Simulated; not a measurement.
Input

```yaml
crystal:
  lattice:
    - [3.7735887484, 0.0, 0.0]
    - [-1.8867943742, 3.2680237196, 0.0]
    - [0.0, 0.0, 12.3591171008]
  atoms:
    - { symbol: Yb, position: [0.0, 0.0, 0.0] }
    - { symbol: Yb, position: [0.0, 0.0, 0.5] }
    - { symbol: Yb, position: [0.3333333333, 0.6666666667, 0.25] }
    - { symbol: Yb, position: [0.6666666667, 0.3333333333, 0.75] }
hamiltonian:
  xc: revpbe
  pseudopotentials:
    kind: paw
    paw:
      Yb: "pseudopotentials/Yb.paw"
basis:
  ecutwfc: 420
  fft_grid_basis: typed
kpoints:
  mp_grid: { grid: [13, 13, 4], shift: [0, 0, 0] }
magnetization:
  spin_polarized: false
scf:
  occupations: { method: fermi_dirac, width: 0.1 }
```

Output

```
Engine: dft, x86_64-unknown-linux-gnu
Pseudopotentials: kind: paw
Pseudopotential: Yb, paw, valence charge 24, recommended cutoff 420 eV (normal) 
Functional definition: revPBE
  parameter kappa = 1.245
  parameter beta = 0.06672455060314922
  exchange = pbe_x(kappa = kappa, mu = beta*pi^2/3)
  correlation = pbe_c(beta = beta)
Crystal: 4 atoms, lattice volume = 152.415 Å³
Basis set: ecut = 420 eV, 3029 PW (Γ)
Bands: 58, of which v1, the nominal top of the filled ones, is band 48 counted from 1 (47 counted from 0)
Symmetry: 24 space group operations
Space group: P63/mmc (ITA 194), of the structure as read, at distance tolerance 5.3e-5 Å
k-points: 63 of 676
Non-local potential: Yb, projectors of the file, l = 0: 3, l = 1: 2, l = 2: 2, l = 3: 3
PAW form: soft (Blöchl's): semilocal exchange-correlation on the pseudo side does not see the compensation charge
PAW frozen core: Yb, regenerated for the run's functional, and the local potential with it (the file was generated under x = pbe(κ = 0.804, μ = 0.2195149727645171), c = pbe(β = 0.06672455060314922))
PAW one-centre angular grid: Yb, 590 points (default); XC on 64 Gauss nodes
Initial density: superposition of atomic densities (neutral atoms: chi_scale 0, normalization atom), corrected by the library's trained network
Initial wavefunctions: pseudopotential atomic-orbital guess
Functional: x = revpbe(κ = 1.245, μ = 0.2195149727645171), c = pbe(β = 0.06672455060314922)
SCF iter   1: F=—  HF=-55214.931086 eV  |F-HF|=—  |Δ(HF+E_count)|=         —  Δρ=6.16e-3  dr2=4.76e-2  ethr=1.77e-3  ⟨swp⟩=6.6  Hψ=13602  notcnv=0
SCF iter   2: F=—  HF=-55214.898546 eV  |F-HF|=—  |Δ(HF+E_count)|=   3.25e-2  Δρ=2.57e-3  dr2=8.23e-3  ethr=4.96e-5  ⟨swp⟩=2.0  Hψ=6808  notcnv=0
SCF iter   3: F=—  HF=-55214.893537 eV  |F-HF|=—  |Δ(HF+E_count)|=   5.01e-3  Δρ=1.22e-3  dr2=2.03e-3  ethr=8.57e-6  ⟨swp⟩=1.3  Hψ=4053  notcnv=0
SCF iter   4: F=—  HF=-55214.892917 eV  |F-HF|=—  |Δ(HF+E_count)|=   6.20e-4  Δρ=2.27e-4  dr2=6.20e-5  ethr=2.11e-6  ⟨swp⟩=2.3  Hψ=6764  notcnv=0
SCF iter   5: F=—  HF=-55214.892950 eV  |F-HF|=—  |Δ(HF+E_count)|=   3.31e-5  Δρ=8.94e-5  dr2=2.03e-5  ethr=6.46e-8  ⟨swp⟩=2.3  Hψ=6197  notcnv=0
SCF iter   6: F=—  HF=-55214.892951 eV  |F-HF|=—  |Δ(HF+E_count)|=   1.44e-6  Δρ=4.40e-5  dr2=4.23e-6  ethr=2.11e-8  ⟨swp⟩=2.0  Hψ=5755  notcnv=0
SCF iter   7: F=—  HF=-55214.892951 eV  |F-HF|=—  |Δ(HF+E_count)|=   4.69e-7  Δρ=1.49e-5  dr2=2.67e-7  ethr=4.41e-9  ⟨swp⟩=2.6  Hψ=6539  notcnv=0
SCF iter   8: F=—  HF=-55214.892950 eV  |F-HF|=—  |Δ(HF+E_count)|=   3.62e-7  Δρ=5.04e-6  dr2=3.31e-8  ethr=1.04e-10  ⟨swp⟩=4.0  Hψ=12777  notcnv=0
SCF iter   9: F=-55214.892950 eV  HF=-55214.892950 eV  |F-HF|=1.38e-8  |Δ(HF+E_count)|=   2.18e-8  Δρ=2.11e-6  dr2=8.93e-9  ethr=3.45e-11  ⟨swp⟩=4.0  Hψ=11505  notcnv=0
SCF 1 converged in 9 iterations: F = -55214.892950 eV  dr2 = 8.93e-9
SCF converged after 9 iterations
Free energy (F): -55214.892950 eV
Harris-Foulkes:  -55214.892950 eV  (|F-HF|=1.38e-8)
Internal energy: -55214.525806 eV  (E = F + TS)
E sigma→0 (E₀):  -55214.709378 eV
Entropy (-TS):   -0.367144 eV (-91.786 meV/atom)
Fermi energy:    10.058243 eV
--- Per-component energies (eV) ---
  E_band       = -71.621697
  E_kinetic    = 1410.961435
  E_local      = -25630.431461  (includes V_loc(G=0)·N_el)
  E_nonlocal   = 2202.066952
  E_hartree    = 11144.570248
  E_xc         = -651.092310
  E_vxc        = -808.706702  (∫ρ·V_xc dr)
  E_paw        = -29452.283472  (= ΣΔE_a)
  E_vpaw       = 465.351794  (= ΣTr[D̂ρ^β])
  E_aug_tail   = 0.000011  (compensation charges beyond the density's cutoff)
  E_ewald      = -14237.903156
  E_core_change = -0.414053  (= ΣΔE_core)
  E_smearing   = -0.367144  (= −TS)
  E_closure    = -0.000000  (closes the sum)
  Σ components = -55214.892950   (vs F -55214.892950, Δ=0.00e0)
```

The run behind this (4 atoms in its input) took 12 s on 2 threads of Intel Xeon Platinum 8488C (Sapphire Rapids). The host was shared with other jobs. The program was a development build.
